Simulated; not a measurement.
# Stability checks on a candidate for Mo2WS6

It was reached by relaxing an invented guess, and it needn't be the stable form of this composition.

Theory: DFT PBE, scalar-relativistic, plane waves, PAW. Plane waves to 420 eV, a 6×6×4 mesh through Γ for the 9-atom cell and 0.02 eV Gaussian smearing; no spin polarisation.

```cif
data_structure
_symmetry_space_group_name_H-M 'P-62m'
_symmetry_Int_Tables_number 189
_cell_length_a 5.5200
_cell_length_b 5.5200
_cell_length_c 7.8924
_cell_angle_alpha 90.000
_cell_angle_beta 90.000
_cell_angle_gamma 120.000
_cell_volume 208.26
loop_
_atom_site_label
_atom_site_type_symbol
_atom_site_symmetry_multiplicity
_atom_site_Wyckoff_symbol
_atom_site_fract_x
_atom_site_fract_y
_atom_site_fract_z
_atom_site_occupancy
Mo1 Mo 2 c 0.33333 0.66667 0.00000 1
W1 W 1 a 0.00000 0.00000 0.00000 1
S1 S 6 i 0.33281 0.00000 0.19821 1
```

Energies over the elements count from the elements' standard structures at the same level, with no fitted energy shifts.

Task: These tests were run: energy against the elements; phonons on a 2×2×1 q mesh. What do they show?

Result:

```json
{"test": "energy against the elements", "result": "−0.875 eV/atom"}
{"test": "phonons on a 2×2×1 q mesh", "result": "no imaginary mode on the mesh"}
```

It fails none of these tests. Other phases of the system weren't compared here, so this isn't yet thermodynamic stability.

Weakly bound directions are ill-defined at this level, which has no dispersion term. Spin–orbit coupling, which can matter for W, is left out. The reference form of S is held partly by dispersion forces, which this level lacks. The run for the phonons used a 6×6×4 k mesh.

Wall-clock times, where recorded: PBE single point (9 atoms), 2.8 s; PBE cell relaxation (9 atoms), 10 s; PBE phonon run, 8.2 min. They ran on 4 threads of AMD EPYC 7R43 (Zen 3). Launch command: `dft run input.yaml --threads 4 --pin off --max-ram 8192MiB --backend cpu --events-out ev --progress --plain --runs-dir out`. Each time covers all that its run computed. The hosts were shared, so the times are rough. The program was a development build.
